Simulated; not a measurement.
This run works on a generated trial structure, not on a known crystal.

Input and command of a plane-wave DFT calculation:

```yaml
crystal:
  lattice:
    - [4.9233517974, -1.5083123987, 0.0235614498]
    - [4.9233517974, 1.5083123987, 0.0235614498]
    - [-0.5112399545, 0.0, 8.1466511557]
  atoms:
    - { symbol: Li, position: [0.7669223326, 0.7669223326, 0.6564354332] }
    - { symbol: Li, position: [0.6169187308, 0.6169187308, 0.109939685] }
    - { symbol: Li, position: [0.503596898, 0.503596898, 0.530871828] }
    - { symbol: Li, position: [0.9037869971, 0.9037869971, 0.25793488] }
    - { symbol: Li, position: [0.3033062526, 0.3033062526, 0.9413630655] }
    - { symbol: Ge, position: [0.1992602111, 0.1992602111, 0.3779070339] }
    - { symbol: Ge, position: [0.0378037863, 0.0378037863, 0.8392052973] }
    - { symbol: "N", position: [0.6673720263, 0.6673720263, 0.868342747] }
basis:
  ecutwfc: 420
kpoints:
  mp_grid: { grid: [12, 12, 4] }
hamiltonian:
  xc: pbe
scf:
  occupations: { method: gaussian, width: 0.1 }
output:
  forces: true
  stress: true
  eigenvalues: true
relax:
  adjacent_minimum: "off"
  f_tol: 0.01
  max_steps: 30
  cell: { stress_tol: 0.1, fix: [volume] }
```

```bash
dft run input.yaml --threads 1 --pin off --max-ram 2560MiB --backend cpu --events-out ev --progress --plain --runs-dir out
```

Processor: AMD EPYC 9R45 96-Core Processor (Zen 5), 1 thread, on a host shared with other jobs.

Q: Estimate time, memory and problem size.

A: About 110 s, peak memory 0.82 GiB. It solves 32 bands at 164 k points (after reduction by symmetry) with about 2341 plane waves, in 44 SCF iterations over 6 ionic steps.
